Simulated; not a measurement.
This input for BaGe3 (AuCu3-type structure) was spoiled on purpose:

```yaml
crystal:
  lattice:
    - [4.634536836, 0.0, 0.0]
    - [0.0, 4.634536836, 0.0]
    - [0.0, 0.0, 4.634536836]
  atoms:
    - { symbol: Ba, position: [0.0, 0.0, 0.0] }
    - { symbol: Ge, position: [0.0, 0.5, 0.5] }
    - { symbol: Ge, position: [0.5, 0.5, 0.0] }
    - { symbol: Ge, position: [0.5, 0.0, 0.5] }
basis:
  ecutwfc: 420
  ecutrho_ratio: 4
kpoints:
  mp_grid: { grid: [1, 1, 1] }
hamiltonian:
  xc: pbe
scf:
  occupations: { method: gaussian, width: 0.05 }
  max_iter: 80
output:
  forces: true
  stress: true
```

Launched as:
```sh
dft run input.yaml --threads 2 --pin off --max-ram 2662MiB --backend cpu --events-out ev --progress --plain --runs-dir out
```

What the program printed:

SCF trace (energy estimate counted from the last row):
| iteration | ΔE (eV) | density residual (eV) |
| --- | --- | --- |
| 1 | -0.240 | 9.15e-1 |
| 2 | -0.031 | 2.46e-1 |
| 3 | -1.6e-03 | 7.62e-3 |
| 4 | 1.7e-03 | 1.49e-3 |
| 5 | 2.7e-04 | 9.83e-5 |
| 6 | 2.0e-06 | 3.12e-6 |
| 7 | 1.0e-06 | 1.36e-7 |
| 8 | 0.000 | 4.12e-9 |

```
SCF 1 converged in 8 iterations: F = -18828.986454 eV  dr2 = 4.12e-9
SCF converged after 8 iterations
Free energy (F): -18828.986454 eV
E sigma→0 (E₀):  -18828.947888 eV
Entropy (-TS):   -0.077131 eV (-19.283 meV/atom)
Fermi energy:    11.207873 eV
--- Forces (eV/Å), atoms counted from 1 ---
  atom   1  Ba     0.00000000     0.00000000     0.00000000
  atom   2  Ge     0.00000000     0.00000000     0.00000000
  atom   3  Ge     0.00000000     0.00000000     0.00000000
  atom   4  Ge     0.00000000     0.00000000     0.00000000
--- Stress (GPa, compression-positive) ---
       10.597886       0.000000       0.000000
        0.000000      10.597886       0.000000
        0.000000       0.000000      10.597886
  P = ⅓ Tr σ = 10.5979 GPa (105.979 kbar)
```

What is wrong with it?

One k-point for a small cell. Against the sound input: kpoints.mp_grid.grid: [8, 8, 8] → [1, 1, 1] (the cap on iterations is only a precaution).

The run converged all the same; its pressure of 11 GPa shows the fault against the sound run's. Its energy lies 1450 meV/atom from the sound one. Run time: 0.41 s on 2 threads of Arm Neoverse V2 (shared host), peak memory 0.28 GiB. The run before the change (PBE, 420 eV, 8×8×8 mesh) gave:

```tsv
run	P (GPa)	gap on the mesh (eV)	cell moment (μB)	largest force component (eV/Å)
sound	0.0	metal	–	0.000
spoiled	10.6	0 (bands touch)	–	0.000
```

The structure was built from a prototype; whether the compound forms in it isn't claimed.
